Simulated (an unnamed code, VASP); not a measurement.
## Cu2O: VASP beside the unnamed code

```
CELL_PARAMETERS angstrom
0.00000 2.54628 2.54628
2.54628 0.00000 2.54628
2.54628 2.54628 0.00000
ATOMIC_POSITIONS crystal
O 0.00000 0.00000 0.00000
Cu 0.25000 0.25000 0.25000
Cu 0.75000 0.75000 0.75000
```

The cell was built by a generator and needn't be a form met in nature.

Alike in both runs: task single point; functional r2SCAN; k mesh 6 × 6 × 6; occupations fermi-dirac, width 0.02 eV; no spin polarisation.

```csv
,VASP,unnamed code
version,VASP 6.6.1,unnamed code
potentials or method,"VASP PAW PBE potentials, release 64 (O, Cu)","plane waves, PAW"
plane-wave cutoff (eV),520,500
valence electrons in the cell,28,44
```

```csv
,VASP,unnamed code,unnamed code less VASP
pressure (GPa),0.5,-0.1,-0.61
```

The functional is the same, so the differences come from potentials, cutoffs and numerics. The two sets of potentials don't hold the same shells in valence.

Caveats: the PAW data sets were made with another functional, which shifts forces and pressure a little (VASP); the run has no spin polarisation; semilocal functionals often make such compounds metallic where correlation or magnetic order opens a gap, which also shifts bond lengths. With open d or f shells a metallic result of r2SCAN can be an artefact of self-interaction; +U or a hybrid may open a gap.

Cost of the runs:

- unnamed code: 0.83 s of wall time on 4 threads (processor not recorded), started by `dft run input.yaml --threads 4 --pin off --max-ram 3686MiB --backend cpu --events-out ev --progress --plain --runs-dir out`.

Each run was timed once on a host shared with other jobs, which can slow it. A run may also have computed things that aren't shown. The unnamed code was a development build.
